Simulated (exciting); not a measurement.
# AlCl (P1) in exciting: single point with acPBE

Aim: the single point of AlCl with acPBE.

All numbers are computed with exciting sodium; they aren't measurements. Logs are shortened: lines on timing, memory, paths and dates and some standing lists are left out, and cuts for length are marked.

### Step 1. The cell of the first run

The typed cell holds 2 atoms: a = 4.029 Å, b = 4.029 Å, c = 4.029 Å, α = 60.00°, β = 60.00°, γ = 60.00°.

The cell was built by a generator and needn't be a form met in nature.

### Step 2. Single point, acPBE (atoms moved at random, drawn with an rms of 0.02 Å)

Input file run_exciting.py:

```python
import subprocess
import xml.etree.ElementTree as ET
from ase.io import read
from ase.units import Bohr

atoms = read("POSCAR")
rmt = {'Al': 1.8, 'Cl': 1.71}  # bohr
tasks = """
<groundstate do="fromscratch" ngridk="6 6 6" rgkmax="7.5" gmaxvr="14" lmaxapw="12" lmaxmat="12" lmaxvr="8" xctype="GGA_AC_PBE" stype="Fermi Dirac" swidth="0.00036749" nempty="10" ValenceRelativity="iora*" epsengy="1e-05" epspot="1e-05" maxscl="60" tforce="true" outputlevel="high"/>
"""

root = ET.Element("input")
ET.SubElement(root, "title").text = "AlCl"
structure = ET.SubElement(root, "structure", speciespath="./", tshift="false")
crystal = ET.SubElement(structure, "crystal", scale="1.0")
for vector in atoms.cell / Bohr:
    ET.SubElement(crystal, "basevect").text = " ".join(f"{x:.12f}" for x in vector)
symbols = atoms.get_chemical_symbols()
for element in dict.fromkeys(symbols):
    species = ET.SubElement(structure, "species", speciesfile=element + ".xml", rmt=str(rmt[element]))
    for symbol, position in zip(symbols, atoms.get_scaled_positions(wrap=False)):
        if symbol == element:
            ET.SubElement(species, "atom", coord=" ".join(f"{x:.12f}" for x in position))
root.extend(ET.fromstring("<tasks>" + tasks + "</tasks>"))
ET.indent(root)
ET.ElementTree(root).write("input.xml")
subprocess.run(["exciting_smp"], check=True)
```

Input file POSCAR:

```
AlCl
1.0
    0.0000000000      2.8486347600      2.8486347600
    2.8486347600      0.0000000000      2.8486347600
    2.8486347600      2.8486347600      0.0000000000
Al Cl
1 1
Direct
    0.4994910000      0.5048040000      0.4958830000
   -0.0041640000     -0.0004760000      0.0030230000
```

Potentials or basis: all-electron LAPW+lo, shipped species files, valence relativity iora*.

The run is started by

```console
> OMP_NUM_THREADS=1 python run_exciting.py
```

The program printed:

```text
================================================================================
EXCITING SODIUM started
[... 10 lines left out ...]

 Lattice vectors (cartesian) :
      0.0000000000      5.3831395289      5.3831395289
      5.3831395289      0.0000000000      5.3831395289
      5.3831395289      5.3831395289      0.0000000000

 Reciprocal lattice vectors (cartesian) :
     -0.5835985927      0.5835985927      0.5835985927
      0.5835985927     -0.5835985927      0.5835985927
      0.5835985927      0.5835985927     -0.5835985927

 Unit cell volume                           :     311.9872929228
 Brillouin zone volume                      :       0.7950651167

 Species :    1 (Al)
     parameters loaded from                 :    Al.xml
     name                                   :    aluminium
     nuclear charge                         :     -13.00000000
     electronic charge                      :      13.00000000
     atomic mass                            :   49184.33493000
     muffin-tin radius                      :       1.80000000
     # of radial points in muffin-tin       :     300

     atomic positions (lattice) :
       1 :   0.49949100  0.50480400  0.49588300

 Species :    2 (Cl)
     parameters loaded from                 :    Cl.xml
     name                                   :    chlorine
     nuclear charge                         :     -17.00000000
     electronic charge                      :      17.00000000
     atomic mass                            :   64626.31859000
     muffin-tin radius                      :       1.71000000
     # of radial points in muffin-tin       :     300

     atomic positions (lattice) :
       1 :   0.99583600  0.99952400  0.00302300

 Total number of atoms per unit cell        :       2

 Spin treatment                             :    spin-unpolarised

 Number of Bravais lattice symmetries       :      48
 Number of crystal symmetries               :       1

 k-point grid                               :       6    6    6
[... 47 lines left out ...]
********************************************************************************
 Output level for this task is set to high

++++++++++++++++++++++++++++++++++++++++++++++++++++++++++++++++++++++++++++++++
[... 5 lines left out ...]
+ SCF iteration number :    1                                                  +
++++++++++++++++++++++++++++++++++++++++++++++++++++++++++++++++++++++++++++++++
 Total energy                               :      -706.51904796
 _______________________________________________________________
 Fermi energy                               :         0.19076142
 Kinetic energy                             :       706.99146748
 Coulomb energy                             :     -1366.21379897
 Exchange energy                            :       -46.08403742
 Correlation energy                         :        -1.21267905
 Sum of eigenvalues                         :      -391.97697292
 Effective potential energy                 :     -1098.96844040
 Coulomb potential energy                   :     -1038.33685768
 xc potential energy                        :       -60.63158273
 Hartree energy                             :       218.44449125
 Electron-nuclear energy                    :     -1475.22584018
[... 520 lines left out ...]
 RMS change in effective potential (target) :  0.172609E-08  ( 0.100000E-04)
 Absolute change in total energy   (target) :  0.874862E-07  ( 0.100000E-04)
 Charge distance                   (target) :  0.556930E-08  ( 0.100000E-04)
 Abs. change in max-nonIBS-force   (target) :  0.101158E-06  ( 0.500000E-04)

++++++++++++++++++++++++++++++++++++++++++++++++++++++++++++++++++++++++++++++++
| Convergency criteria checked for the last 2 iterations                       +
| Convergence targets achieved. Performing final SCF iteration                 +
++++++++++++++++++++++++++++++++++++++++++++++++++++++++++++++++++++++++++++++++
 Total energy                               :      -704.76900223
 _______________________________________________________________
 Fermi energy                               :         0.19701493
 Kinetic energy                             :       707.68914986
 Coulomb energy                             :     -1365.25154499
 Exchange energy                            :       -45.99419154
 Correlation energy                         :        -1.21241556
 Sum of eigenvalues                         :      -391.21206639
 Effective potential energy                 :     -1098.90121625
 Coulomb potential energy                   :     -1038.38617548
 xc potential energy                        :       -60.51504077
 Hartree energy                             :       217.43291947
 Electron-nuclear energy                    :     -1473.25201442
 Nuclear-nuclear energy                     :      -109.43245004
 Madelung energy                            :      -846.05845725
 Core-electron kinetic energy               :         0.00000000
[... 14 lines left out ...]
 Estimated fundamental gap                  :         0.01662122
        valence-band maximum at  130      0.5000  0.5000  0.5000
     conduction-band minimum at  130      0.5000  0.5000  0.5000

++++++++++++++++++++++++++++++++++++++++++++++++++++++++++++++++++++++++++++++++
+ Self-consistent loop stopped                                                 +
++++++++++++++++++++++++++++++++++++++++++++++++++++++++++++++++++++++++++++++++
 STATE.OUT is written

--------------------------------------------------------------------------------
- Writing atomic positions and forces                                          -
--------------------------------------------------------------------------------

 Atomic positions (lattice) :
 atom     1  Al  :     0.49949100    0.50480400    0.49588300
 atom     2  Cl  :     0.99583600    0.99952400    0.00302300

 Total atomic forces including IBS (cartesian) :
 atom     1  Al  :     0.00006143    0.00012070   -0.00030148
 atom     2  Cl  :    -0.00006143   -0.00012070    0.00030148

 Atomic force components including IBS (cartesian) :
 atom     1  Al  :     0.00175349    0.00335972   -0.00851437   HF force
                 :    -0.00116723   -0.00222981    0.00565851   core correction
                 :    -0.00052484   -0.00100921    0.00255437   IBS correction
 atom     2  Cl  :    -0.00175349   -0.00335972    0.00851437   HF force
                 :     0.00116723    0.00222981   -0.00565851   core correction
                 :     0.00052484    0.00100921   -0.00255437   IBS correction

********************************************************************************
* Groundstate module stopped                                                   *
********************************************************************************

================================================================================
| EXCITING SODIUM stopped                                                      =
================================================================================
```

LINENGY.OUT:

```text
Species :    1 (Al), atom :    1
 APW functions :
  l =  0, order =  1 :   0.2800000000
  l =  1, order =  1 :   0.7400000000
  l =  2, order =  1 :   0.1500000000
  l =  2, order =  2 :   0.1500000000
  l =  3, order =  1 :   0.1500000000
  l =  3, order =  2 :   0.1500000000
[... 16 lines left out ...]
  l = 12, order =  1 :   0.1500000000
  l = 12, order =  2 :   0.1500000000
 local-orbital functions :
  l.o. =  1, l =  0, order =  1 :   0.2800000000
  l.o. =  1, l =  0, order =  2 :   0.2800000000
  l.o. =  2, l =  1, order =  1 :   0.7400000000
  l.o. =  2, l =  1, order =  2 :   0.7400000000
  l.o. =  3, l =  1, order =  1 :   0.7400000000
  l.o. =  3, l =  1, order =  2 :   0.7400000000
  l.o. =  3, l =  1, order =  3 :   -2.214900000

Species :    2 (Cl), atom :    1
 APW functions :
  l =  0, order =  1 :   0.1037500000
  l =  1, order =  1 :   0.1500000000
  l =  2, order =  1 :   0.1500000000
  l =  2, order =  2 :   0.1500000000
  l =  3, order =  1 :   0.1500000000
  l =  3, order =  2 :   0.1500000000
[... 16 lines left out ...]
  l = 12, order =  1 :   0.1500000000
  l = 12, order =  2 :   0.1500000000
 local-orbital functions :
  l.o. =  1, l =  0, order =  1 :   0.1037500000
  l.o. =  1, l =  0, order =  2 :   0.1037500000
  l.o. =  2, l =  1, order =  1 :   0.1500000000
  l.o. =  2, l =  1, order =  2 :   0.1500000000
```

Run time: 7.8 min. Hardware: 1 thread of Intel Xeon 6975P-C (Granite Rapids), shared host; peak memory 0.25 GiB.

What came out:

- Free energy: -19177.7415 eV
- Largest force: 0.017 eV/Å
- Band gap on the k mesh: 0.45 eV, direct
- All electrons inside the program's atomic spheres: Al 10.57; Cl 13.97 (radii Al 1.8, Cl 1.71 bohr)

Forces in eV/Å, atoms in the order of the input:
```
Al   0.003  0.006 -0.016
Cl  -0.003 -0.006  0.016
```

A k mesh can miss the band edges.
